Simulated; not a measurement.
An input:

```yaml
crystal:
  lattice:
    - [3.2186599293, 0.0, 0.0]
    - [-1.6093299646, 2.787441265, 0.0]
    - [0.0, 0.0, 4.904074879]
  atoms:
    - { symbol: As, position: [0.3333333333, 0.6666666667, 0.25] }
    - { symbol: As, position: [0.6666666667, 0.3333333333, 0.75] }
hamiltonian:
  xc: rpbe
  pseudopotentials:
    kind: paw
    paw:
      As: "pseudopotentials/As.paw"
basis:
  ecutwfc: 420
  fft_grid_basis: typed
kpoints:
  mp_grid: { grid: [13, 13, 8], shift: [0, 0, 0] }
magnetization:
  spin_polarized: false
scf:
  occupations: { method: fermi_dirac, width: 0.1 }
  lower_state_search: "off"
output:
  stress: true
```

Output

```
Engine: dft, x86_64-unknown-linux-gnu
Pseudopotentials: kind: paw
Pseudopotential: As, paw, valence charge 15, recommended cutoff 420 eV (normal) 
Functional definition: RPBE
  parameter kappa = 0.804
  parameter beta = 0.06672455060314922
  exchange = rpbe_x(kappa = kappa, mu = beta*pi^2/3)
  correlation = pbe_c(beta = beta)
Crystal: 2 atoms, lattice volume = 43.999 Å³
Basis set: ecut = 420 eV, 881 PW (Γ)
Bands: 19, of which v1, the nominal top of the filled ones, is band 15 counted from 1 (14 counted from 0)
Symmetry: 24 space group operations
Space group: P63/mmc (ITA 194), of the structure as read, at distance tolerance 3.5e-5 Å
k-points: 105 of 1352
Non-local potential: As, projectors of the file, l = 0: 2, l = 1: 2, l = 2: 3, l = 3: 1
PAW form: soft (Blöchl's): semilocal exchange-correlation on the pseudo side does not see the compensation charge
PAW frozen core: As, regenerated for the run's functional, and the local potential with it (the file was generated under x = pbe(κ = 0.804, μ = 0.2195149727645171), c = pbe(β = 0.06672455060314922))
PAW one-centre angular grid: As, 590 points (default); XC on 64 Gauss nodes
Initial density: superposition of atomic densities (neutral atoms: chi_scale 0, normalization atom), corrected by the library's trained network
Initial wavefunctions: pseudopotential atomic-orbital guess
Functional: x = rpbe, c = pbe(β = 0.06672455060314922)
SCF iter   1: F=—  HF=-9722.794538 eV  |F-HF|=—  |Δ(HF+E_count)|=         —  Δρ=1.99e-3  dr2=8.42e-4  ethr=1.77e-3  ⟨swp⟩=5.2  Hψ=8474  notcnv=0
SCF iter   2: F=—  HF=-9722.794438 eV  |F-HF|=—  |Δ(HF+E_count)|=   1.01e-4  Δρ=1.24e-3  dr2=4.93e-4  ethr=2.81e-6  ⟨swp⟩=2.0  Hψ=4223  notcnv=0
SCF iter   3: F=—  HF=-9722.794570 eV  |F-HF|=—  |Δ(HF+E_count)|=   1.33e-4  Δρ=4.22e-4  dr2=3.96e-5  ethr=1.64e-6  ⟨swp⟩=2.0  Hψ=2520  notcnv=0
SCF iter   4: F=—  HF=-9722.794613 eV  |F-HF|=—  |Δ(HF+E_count)|=   4.32e-5  Δρ=5.72e-5  dr2=8.25e-7  ethr=1.32e-7  ⟨swp⟩=2.4  Hψ=3604  notcnv=0
SCF iter   5: F=—  HF=-9722.794614 eV  |F-HF|=—  |Δ(HF+E_count)|=   1.15e-6  Δρ=9.16e-6  dr2=4.39e-8  ethr=2.75e-9  ⟨swp⟩=2.0  Hψ=3572  notcnv=0
SCF iter   6: F=-9722.794614 eV  HF=-9722.794614 eV  |F-HF|=1.34e-8  |Δ(HF+E_count)|=   6.57e-8  Δρ=2.87e-6  dr2=4.21e-9  ethr=1.46e-10  ⟨swp⟩=4.0  Hψ=6675  notcnv=0
SCF 1 converged in 6 iterations: F = -9722.794614 eV  dr2 = 4.21e-9
SCF converged after 6 iterations
Free energy (F): -9722.794614 eV
Harris-Foulkes:  -9722.794614 eV  (|F-HF|=1.34e-8)
Internal energy: -9722.751093 eV  (E = F + TS)
E sigma→0 (E₀):  -9722.772854 eV
Entropy (-TS):   -0.043521 eV (-21.761 meV/atom)
Fermi energy:    10.250831 eV
--- Per-component energies (eV) ---
  E_band       = -473.941598
  E_kinetic    = 199.242285
  E_local      = -3163.117425  (includes V_loc(G=0)·N_el)
  E_nonlocal   = -1345.374743
  E_hartree    = 1759.242713
  E_xc         = -156.265314
  E_vxc        = -155.115030  (∫ρ·V_xc dr)
  E_paw        = -3678.637889  (= ΣΔE_a)
  E_vpaw       = 471.932693  (= ΣTr[D̂ρ^β])
  E_aug_tail   = 0.000015  (compensation charges beyond the density's cutoff)
  E_ewald      = -3337.372424
  E_core_change = -0.468310  (= ΣΔE_core)
  E_smearing   = -0.043521  (= −TS)
  E_closure    = 0.000000  (closes the sum)
  Σ components = -9722.794614   (vs F -9722.794614, Δ=0.00e0)
--- Stress (GPa, compression-positive) ---
       -6.417267      -0.000000       0.000000
       -0.000000      -6.417267      -0.000000
        0.000000      -0.000000      -6.271474
  P = ⅓ Tr σ = -6.3687 GPa (-63.687 kbar)
```

Run time: the RPBE equation of state behind this (2 atoms in its input) took 2.2 s of wall time on 2 threads of Intel Xeon Platinum 8488C (Sapphire Rapids). The host was shared, so the time is rough. The program was a development build.
